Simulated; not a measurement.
**Field gradients at the nuclei of BeTe**

```
Be Te
1.0
     3.99070    0.00000    0.00000
    -1.99535    3.45605    0.00000
     0.00000    0.00000    6.58567
Be Te
2 2
Direct
  0.33333 0.66667 0.00121
  0.66667 0.33333 0.50121
  0.33333 0.66667 0.37479
  0.66667 0.33333 0.87479
```

Atoms are numbered in the order listed.

The cell was built from the wurtzite type and relaxed in the same program, and has space group P6_3mc; it needn't be a known or the stable phase.

Methods: DFT, PBE, all-electron PAW with datasets made for the crystal, scalar-relativistic; DFT, PBE, PAW with the program's default frozen-core files, scalar-relativistic.

For the crystal-made all-electron datasets (AE datasets): a Γ-centred 9×9×5 k mesh, Fermi–Dirac smearing of 0.03 eV, cutoff 180 eV (chosen by the program for this cell), no spin polarisation. PAW takes a cutoff of 420 eV at this cell. The runs share mesh, smearing and spin set-up.

No spin–orbit coupling: at heavy atoms the gradients can be off by tens of per cent for that reason.

Vzz is the principal value of largest size of the traceless field-gradient tensor, in 10²¹ V/m², and η = (Vxx − Vyy)/Vzz with |Vzz| ≥ |Vyy| ≥ |Vxx|.

**Question.** Give the field gradient at each independent site.

**Answer.** 
| site | site symmetry | Vzz (η), AE datasets | Vzz (η), PAW |
| --- | --- | --- | --- |
| Be1 | 3m. | 0.01 (η = 0.00) | 0.01 (η = 0.00) |
| Te3 | 3m. | 1.54 (η = 0.00) | 1.56 (η = 0.00) |

Time and hardware: of two timed runs behind this (inputs of 4 atoms), the shorter needed 20 s of wall time and the longer 48 s, on one thread (processor not recorded). The program was a development build.
